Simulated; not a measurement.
Level of theory: DFT PBE, scalar-relativistic, plane waves, PAW. Settings: cutoff 420 eV, Γ-centred meshes spaced at most about 0.3 Å⁻¹, and about 0.25 Å⁻¹ or finer for metals (2π included), Gaussian smearing. No spin polarisation in the final relaxations.

All energies are static (0 K, no zero-point motion).

Two forms of Ru₂Pt were relaxed alike.

A. Space group I4/mmm (No. 139), tetragonal, a = 4.365 Å, c = 5.449 Å. Ru has 4 Pt at 2.57 Å, 2 Ru at 2.72 Å and 4 Ru at 3.09 Å; around Pt lie 8 Ru at 2.57 Å.

B. Space group Fm-3m (No. 225), cubic, a = 5.922 Å. Around Ru lie 4 Pt at 2.56 Å and 6 Ru at 2.96 Å; Pt has 8 Ru at 2.56 Å.

Question: Which would you expect to be lower, and how large is the difference?

Answer: They are level within the accuracy (4 meV/atom apart, with A the lower in these runs). A has space group I4/mmm (No. 139), 17.3 Å³/atom and no gap on its mesh; B has the fluorite type, space group Fm-3m (No. 225), 17.3 Å³/atom and no gap. Counting all near atoms (those within 1.25 times the shortest distance at each site; a plus sign parts nearer from farther groups), A has Ru 6+4, Pt 8 and B has Ru 4+6, Pt 8. Even the lower one lies +0.85 eV/atom against the reference forms of the elements (uncorrected), so neither is stable at this level. Both come from invented guesses. A third cell relaxed alike, in P-3m1, lies 0.82 eV/atom below the lower of the two.

For metals, differences of a few meV/atom aren't resolved. Spin–orbit coupling, which can matter for Pt, is left out. Cells relaxed within their symmetry can be saddle points.

Timing: 3 of the runs behind this (PBE cell relaxation; inputs of 3 atoms) took 27 s to 1.8 min of wall time each, on one thread of Intel Xeon Platinum 8488C (Sapphire Rapids). Launch command: `dft run input.yaml --threads 1 --pin off --max-ram 2560MiB --backend cpu --events-out ev --progress --plain --runs-dir out`. The hosts were shared with other jobs. The program was a development build.
